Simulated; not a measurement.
# Zr₂F₃: relaxation step by step

The cell of Zr₂F₃ is invented: random cell by space group and Wyckoff sites (R-3m, No. 166). Lengths were set from tabulated atomic sizes, so they are only a guess.

```
Zr F
1.0
     2.31523    1.33670    3.73695
    -2.31523    1.33670    3.73695
     0.00000   -2.67340    3.73695
Zr F
2 3
Cartesian
  0.0000 0.0000 7.3971
  0.0000 0.0000 3.8137
  0.0000 -1.3367 1.8685
  1.1576 0.6683 1.8685
  -1.1576 0.6683 1.8685
```

Level of theory: DFT PBE, scalar-relativistic, plane waves, PAW. Cutoff 420 eV, Gaussian smearing, Γ-centred meshes. Cell and atoms relax first on a coarse mesh and then on a finer one. In between, the cell is made exact in the group found at 0.06 Å. In metals the finer mesh still leaves noise of several meV/atom or more. The steps can't lower the symmetry of their start. No spin polarisation.

Steps on the 6×6×6 mesh (5 atoms, 32 steps). The free energy counts from the last step; some steps are skipped; the plane-wave basis is renewed at times, which shifts energy and pressure.

| step | ΔF (meV/atom) | V (Å³/atom) | P (GPa) | largest force component (eV/Å) |
| --- | --- | --- | --- | --- |
| 1 | 743.6 | 13.88 | 8.22 | 1.199 |
| 4 | 406.2 | 16.27 | -0.75 | 0.016 |
| 8 | 390.8 | 15.58 | -0.05 | 0.007 |
| 11 | 322.7 | 16.78 | 0.01 | 0.036 |
| 15 | 296.7 | 17.64 | 0.41 | 0.187 |
| 18 | 288.5 | 18.23 | -0.13 | 0.011 |
| 22 | 206.2 | 16.97 | -0.57 | 0.609 |
| 25 | 76.7 | 16.79 | 7.58 | 0.001 |
| 29 | 8.0 | 17.40 | 0.03 | 0.005 |
| 32 | 0.0 | 17.45 | 0.16 | 0.021 |

The relaxed structure, after a last relaxation on the converged mesh:

```xyz
5
Lattice="3.5396 2.0436 2.0132 -3.5396 2.0436 2.0132 0.0000 -4.0872 2.0132" Properties=species:S:1:pos:R:3 pbc="T T T"
Zr    0.0000    0.0000    4.4401
Zr    0.0000    0.0000    1.5994
F     0.0000   -2.0436    1.0066
F     1.7698    1.0218    1.0066
F    -1.7698    1.0218    1.0066
```

The symmetry stays R-3m (No. 166). The volume per atom grows by 25.9 %, from 13.9 to 17.5 Å³. The shortest distance goes from 2.32 Å (F–F) to 2.13 Å (Zr–F). The ratio c/a of the conventional cell changes by a factor of 0.35. The energy falls by about 0.74 eV/atom (the start's value is from the coarse mesh). Zr has 3 F at 2.13 Å, 1 Zr at 2.84 Å and 1 Zr at 3.20 Å; F is surrounded by 2 Zr at 2.13 Å.

For Zr₂F₃, the volume per atom is 17.47 Å³. The density is 4.55 g/cm³ and the energy over the elements is −2.02 eV/atom. The gap on the 12×12×12 mesh of the 5-atom cell is 0 eV (a metal).

The zero of energy is the elements' standard structures at the same level (F₂ as a molecule); no fitted shifts are applied.

The last run used Gaussian smearing of 0.10 eV. An odd number of electrons in the primitive cell allows no gap without spin; a larger cell or a magnetic state could open one. The cell is a metal run without spin, though a test with spin on the coarse mesh kept 1.0 μB a cell, so a magnetic state probably lies lower. A structure relaxed within its symmetry needn't be a true minimum. In all, the 3 runs took 10 min on 1 thread of Intel(R) Xeon(R) Processor @ 2.50GHz (Skylake/Cascade Lake), on a shared host. Another cell of Zr2F3 relaxed alike, in P-3m1, lies 227 meV/atom lower, so this cell isn't the stable form at this level.
